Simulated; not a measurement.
# Two states of LaVSe$_{2}$O

```yaml
crystal:
  lattice:
    - [5.93858, 0.00000, 0.00000]
    - [1.23837, -3.59047, 0.00000]
    - [0.00000, 0.00000, 20.18202]
  atoms:
    - { symbol: La, position: [0.44743, 0.81670, 0.05659] }
    - { symbol: La, position: [0.50589, 0.22803, 0.22593] }
    - { symbol: Se, position: [0.88699, 0.04872, 0.05214] }
    - { symbol: Se, position: [0.05928, 0.92196, 0.20405] }
    - { symbol: Se, position: [0.26732, 0.29891, 0.35645] }
    - { symbol: Se, position: [0.68979, 0.66235, 0.32105] }
    - { symbol: V, position: [0.01940, 0.47514, 0.14105] }
    - { symbol: V, position: [0.01946, 0.94231, 0.33286] }
    - { symbol: O, position: [0.30348, 0.37400, 0.10797] }
    - { symbol: O, position: [0.68130, 0.59828, 0.15889] }
```

The numbers come from plane-wave PAW DFT: r2SCAN, with U_eff = 1.91 eV on V d (all-electron-ortho-atomic projectors), 500 eV, 3×5×1 (shifted by 0.5, 0.5, 0 steps) k points, fermi-dirac occupations (width 0.1 eV). Nothing was relaxed.

State A: V7 up, V8 down (collinear spin). State B: V7 up, V8 up (collinear spin).

**Question.** Which state is lower, and how do they differ?

**Answer.** State B is lower by 3.1 meV an atom at zero smearing. So small a gap isn't resolved on this mesh where a state is a metal.

```csv
state,free energy (meV/atom),largest moment in a small sphere (μB),net moment (μB/cell),gap on mesh (eV),pressure (GPa),largest force (eV/Å)
A,3.1,2.12,0.23,metal,5.6,6.47
B,0.0,2.14,4.22,metal,5.6,6.44
```

Origin: a slab in vacuum, so it need not be a known compound. Caveats: the exchange-correlation potential is rough where the density is thin; another magnetic order, which this cell may not hold, can open a gap; the k mesh is coarse if the cell is a metal; atoms or cell far from equilibrium; stress is the mean over slab and vacuum.

Timing: of two timed runs behind this (inputs of 10 atoms), the shorter took 3.2 min of wall time and the longer 3.7 min, on 2 threads (processor not recorded). The program was a development build.
